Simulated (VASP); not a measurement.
Crystal: Ta2SiN2.

```
Ta Si N
1.0
     3.37403    0.00000    0.00000
    -1.68701    2.92199    0.00000
     0.00000    0.00000   12.00121
Ta Si N
4 2 4
Direct
  0.33333 0.66667 0.89298
  0.66667 0.33333 0.39298
  0.33333 0.66667 0.60702
  0.66667 0.33333 0.10702
  0.00000 0.00000 0.25000
  0.00000 0.00000 0.75000
  0.33333 0.66667 0.06610
  0.66667 0.33333 0.56610
  0.33333 0.66667 0.43390
  0.66667 0.33333 0.93390
```

The cell was built by a generator and needn't be a form met in nature.

```yaml
Program: VASP 6.6.1
Task: relaxation of cell and atoms
Functional: PBE
Potentials_or_basis: VASP PAW PBE potentials, release 64 (Ta_pv, Si, N)
Cutoff: 520 eV
k_mesh: 5 × 5 × 2
Occupations: gaussian, width 0.15 eV
Spin: no spin polarisation
```

At the start: pressure 37.7 GPa; volume 11.83 Å³/atom.

Problem. How do energy, volume and symmetry change on relaxing?

Solution. Over 9 steps the energy falls by 172.3 meV/atom and the volume is 13.48 Å³/atom (+13.9 %); space group P6_3/mmc (No. 194, to 0.05 Å).

The path:
```tsv
step	energy change (eV)	largest force (eV/Å)	pressure (GPa)	volume (Å³)
1	0.0000	1.0962	37.70	118.32
2	3.8571	1.7616	-35.59	172.66
3	-1.6529	0.5495	-2.36	135.11
4	-1.6652	0.4949	-0.32	133.87
5	-1.6656	0.4656	0.21	133.55
6	-1.7101	0.1468	0.11	134.10
7	-1.7149	0.2153	0.13	134.34
8	-1.7216	0.0866	-0.21	134.60
9	-1.7229	0.0146	-0.40	134.80
```

Final structure:
```cif
data_structure
_symmetry_space_group_name_H-M 'P 1'
_symmetry_Int_Tables_number 1
_cell_length_a 3.4879
_cell_length_b 3.4879
_cell_length_c 12.7947
_cell_angle_alpha 90.000
_cell_angle_beta 90.000
_cell_angle_gamma 120.000
_cell_volume 134.80
loop_
_atom_site_label
_atom_site_type_symbol
_atom_site_fract_x
_atom_site_fract_y
_atom_site_fract_z
_atom_site_occupancy
Ta1 Ta 0.33333 0.66667 0.89356 1
Ta2 Ta 0.66667 0.33333 0.39356 1
Ta3 Ta 0.33333 0.66667 0.60644 1
Ta4 Ta 0.66667 0.33333 0.10644 1
Si1 Si 0.00000 0.00000 0.25000 1
Si2 Si 0.00000 0.00000 0.75000 1
N1 N 0.33333 0.66667 0.06532 1
N2 N 0.66667 0.33333 0.56532 1
N3 N 0.33333 0.66667 0.43468 1
N4 N 0.66667 0.33333 0.93468 1
```

Caveat: the k mesh is coarse (spacing up to 0.43 Å⁻¹), so the values aren't converged.

Run time: the PBE cell relaxation behind this (10 atoms in its input) took 2.9 min (wall time) on 2 MPI ranks of Intel Xeon Platinum 8259CL (Skylake/Cascade Lake). The command was `mpirun -np 2 vasp_std > vasp.out`. The host was shared, so the time is rough.
